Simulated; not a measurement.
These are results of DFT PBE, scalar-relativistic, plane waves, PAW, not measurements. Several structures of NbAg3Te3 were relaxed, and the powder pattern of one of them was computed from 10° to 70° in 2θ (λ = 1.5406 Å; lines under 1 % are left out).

Cu Kα1 powder pattern (kinematic, no thermal factors).
```csv
2θ (°),relative intensity
16.38,10
16.88,6
18.44,44
23.61,12
26.56,29
27.91,10
30.40,9
31.36,1
31.63,78
32.53,27
33.11,78
34.14,46
34.22,3
35.82,3
37.10,1
37.39,2
38.09,6
40.80,100
42.94,16
43.05,1
43.77,4
43.84,6
46.36,24
46.45,53
47.03,3
48.29,33
51.30,3
51.40,3
52.24,1
53.73,1
54.69,18
55.36,1
55.96,4
57.47,1
58.22,4
58.78,5
59.55,3
60.38,2
62.43,3
62.46,1
63.26,1
63.87,2
64.39,25
64.42,4
65.44,21
66.07,13
68.57,7
68.59,2
69.48,9
69.85,3
```

Task: Which structure gives it?
A. Space group Pmmm (No. 47), orthorhombic, a = 3.354 Å, b = 5.407 Å, c = 10.497 Å. Nb has 4 Te at 2.77 Å, 4 Ag at 3.18 Å and 2 Nb at 3.35 Å; around Ag on a site of symmetry mm2 lie 4 Te at 2.79–2.88 Å, 1 Ag at 2.90 Å and 2 Ag at 3.35 Å; around Te on a site of symmetry mmm lie 4 Ag at 2.88 Å and 2 Te at 3.35 Å; 2 more sites not described.
B. Space group P4mm (No. 99), tetragonal, a = 5.188 Å, c = 6.307 Å. Around Nb lie 4 Te at 2.77 Å and 6 Ag at 3.02–3.29 Å; around Ag on a site of symmetry 2mm lie 3 Te at 2.82–2.90 Å, 2 Ag at 2.84 Å, 2 Nb at 3.19 Å, 1 Te at 3.48 Å and 4 Ag at 3.67 Å; around Te on a site of symmetry 4mm lie 4 Ag at 2.90 Å, 4 Te at 3.39 Å and 4 Ag at 3.67 Å; 2 more sites not described.
C. Space group P4/mmm (No. 123), tetragonal, a = 3.890 Å, c = 12.415 Å. Around Nb lie 2 Te at 2.68 Å and 8 Ag at 3.08 Å; Ag on a site of symmetry 4/mmm is surrounded by 4 Te at 2.75 Å; around Te on a site of symmetry 4/mmm lie 4 Ag at 2.75 Å; 2 more sites not described.

Result: A. Its strongest line, at 2θ = 40.80°, has d = λ/(2 sin θ) = 2.210 Å and is the (1 1 3) reflection of the conventional Pmmm cell with a = 3.354 Å, b = 5.407 Å, c = 10.497 Å. The others have their strongest lines at 37.6° (B); 32.5° (C).

The cells needn't be stable.
